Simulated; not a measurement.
**LuRh2Si2 (ThCr2Si2 type): other levels of theory at one geometry**

One table from this session's results is given with a row withheld; the runs are named, their logs left out.

Program: an electronic-structure code. Level of theory: DFT at several levels, plane waves, PAW. These are calculated values, not measurements.

### Starting point

The structure is tetragonal, space group I4/mmm (No. 139). The conventional cell has a = 4.031 Å, b = 4.031 Å, c = 9.912 Å, α = 90.00°, β = 90.00°, γ = 90.00°. Lu (site symmetry 4/mmm) is surrounded by 8 Si at 3.09 Å and 8 Rh at 3.19 Å. Rh (site symmetry -4m2) is surrounded by 4 Si at 2.39 Å. Si (site symmetry 4mm) has 1 Si at 2.38 Å and 4 Rh at 2.39 Å and 4 Lu at 3.09 Å in its first shell of neighbours.

Coordinates:

```cif
data_structure
_symmetry_space_group_name_H-M 'P 1'
_symmetry_Int_Tables_number 1
_cell_length_a 5.7172
_cell_length_b 5.7172
_cell_length_c 5.7172
_cell_angle_alpha 138.719
_cell_angle_beta 138.719
_cell_angle_gamma 59.803
_cell_volume 80.52
loop_
_atom_site_label
_atom_site_type_symbol
_atom_site_fract_x
_atom_site_fract_y
_atom_site_fract_z
_atom_site_occupancy
Lu1 Lu 0.00000 0.00000 0.00000 1
Rh1 Rh 0.75000 0.25000 0.50000 1
Rh2 Rh 0.25000 0.75000 0.50000 1
Si1 Si 0.37975 0.37975 0.00000 1
Si2 Si 0.62025 0.62025 0.00000 1
```

This cell comes from an earlier session at PBE: 16.104 Å³/atom at 0.00 GPa, on a 10×10×10 mesh, no gap.

Levels to run: PBE+SOC; r²SCAN; PBEsol; LDA. Hardware: 4 threads of Arm Neoverse V2, shared host.

Set-up of the first run:

File input.yaml:

```yaml
crystal:
  lattice:
    - [-2.0153188224, 2.0153188224, 4.9561388439]
    - [2.0153188224, -2.0153188224, 4.9561388439]
    - [2.0153188224, 2.0153188224, -4.9561388439]
  atoms:
    - { symbol: Lu, position: [0.0, 0.0, 0.0] }
    - { symbol: Rh, position: [0.75, 0.25, 0.5] }
    - { symbol: Rh, position: [0.25, 0.75, 0.5] }
    - { symbol: Si, position: [0.3797493944, 0.3797493944, 0.0] }
    - { symbol: Si, position: [0.6202506056, 0.6202506056, 0.0] }
basis:
  ecutwfc: 420
  ecutrho_ratio: 4
kpoints:
  mp_grid: { grid: [10, 10, 10] }
hamiltonian:
  xc: pbe
scf:
  occupations: { method: gaussian, width: 0.05 }
output:
  forces: true
  stress: true
  eigenvalues: true
  populations: true
  hubbard: { sites: [{ species: Lu, l: f }] }
  dos: { projected: true, de: 0.02 }
  write_density: true
  write_potential: true
  elf: true
  volumetric_format: npy
magnetization:
  noncollinear: true
  spin_orbit: true
```

Command:

```bash
$ dft run input.yaml --threads 4 --pin off --max-ram 7168MiB --backend cpu --events-out ev --progress --plain --runs-dir out
```

Among the steps run: PBE+SOC; r²SCAN; PBEsol; LDA.

One table of the session follows, with a row left open; its other results are not shown here.

| level | pressure (GPa) |
| --- | --- |
| PBE | 0.0 |
| LDA | ? |
| PBEsol | -5.4 |
| PBE+SOC | -0.1 |
| r²SCAN | -3.2 |

Estimate the missing values for LDA.

As computed: pressure (GPa): -9.4. In the column «pressure (GPa)» it is the lowest.

The pressure runs from -9.4 GPa (LDA) to 0.0 GPa (PBE); a negative pressure means that level wants a smaller cell, a positive one a larger cell. Total energies of different levels have different zeros and can't be compared.

Wall-clock times with 5 atoms in the input: LDA single point, 6.7 s; PBEsol single point, 7.1 s; r2SCAN single point, 17 s; PBE single point, 42 s; PBE single point with spin-orbit coupling, 79 s. They ran on 4 threads of Arm Neoverse V2. The times give a sense of scale, and aren't a controlled comparison. The machines were shared, and the program was a development build.
